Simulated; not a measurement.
Computed with DFT PBE, scalar-relativistic, plane waves, PAW. Each cell gets a short relaxation within its symmetry: 420 eV, a coarse mesh through Γ, smearing of 0.15 eV, at most 16 steps to 0.08 eV/Å and 0.8 GPa. No spin polarisation. Energies are free energies per atom, good to some tens of meV/atom, end volumes are rough, and groups of ends are read at 0.1 Å.

Two unrelaxed guesses for KF:

A.

```cif
data_structure
_symmetry_space_group_name_H-M 'Fmm2'
_symmetry_Int_Tables_number 42
_cell_length_a 7.4237
_cell_length_b 7.9921
_cell_length_c 7.7649
_cell_angle_alpha 90.000
_cell_angle_beta 90.000
_cell_angle_gamma 90.000
_cell_volume 460.70
loop_
_atom_site_label
_atom_site_type_symbol
_atom_site_symmetry_multiplicity
_atom_site_Wyckoff_symbol
_atom_site_fract_x
_atom_site_fract_y
_atom_site_fract_z
_atom_site_occupancy
K1 K 8 b 0.25000 0.25000 0.93350 1
F1 F 8 c 0.00000 0.36912 0.98778 1
```

B.

```cif
data_structure
_symmetry_space_group_name_H-M 'Cmme'
_symmetry_Int_Tables_number 67
_cell_length_a 5.2021
_cell_length_b 6.0601
_cell_length_c 6.9173
_cell_angle_alpha 90.000
_cell_angle_beta 90.000
_cell_angle_gamma 90.000
_cell_volume 218.07
loop_
_atom_site_label
_atom_site_type_symbol
_atom_site_symmetry_multiplicity
_atom_site_Wyckoff_symbol
_atom_site_fract_x
_atom_site_fract_y
_atom_site_fract_z
_atom_site_occupancy
K1 K 4 g 0.50000 0.25000 0.68905 1
F1 F 4 g 0.50000 0.25000 0.06196 1
```

**Question.** Compare their energies before and after the relaxation.

**Answer.** As given, A is lower by 0.15 eV/atom. Relaxed, B is lower by 0.17 eV/atom, so the order turns round. A goes from Fmm2 at 28.8 Å³/atom to P4/mmm at 28.9 Å³/atom and gains 0.85 eV/atom. B goes from Cmme at 27.3 Å³/atom to Fm-3m at 20.0 Å³/atom and gains 1.17 eV/atom. The closest pair in A goes from F–F at 2.09 Å to K–F at 2.57 Å. The closest pair in B goes from K–F at 2.58 Å to K–F at 2.71 Å. At the end: counting F atoms around K (those within 1.25 times the shortest such distance or 1.15 times the sum of covalent radii), A has K 4 and B has K 6.

Timing: of two of the runs behind this (PBE cell relaxation; inputs of 4 atoms), the shorter needed 18 s of wall time and the longer 22 s, on one thread of Arm Neoverse V2. Launch command: `dft run input.yaml --threads 1 --pin off --max-ram 2560MiB --backend cpu --events-out ev --progress --plain --runs-dir out`. The hosts were shared, so the times are rough. The program was a development build.
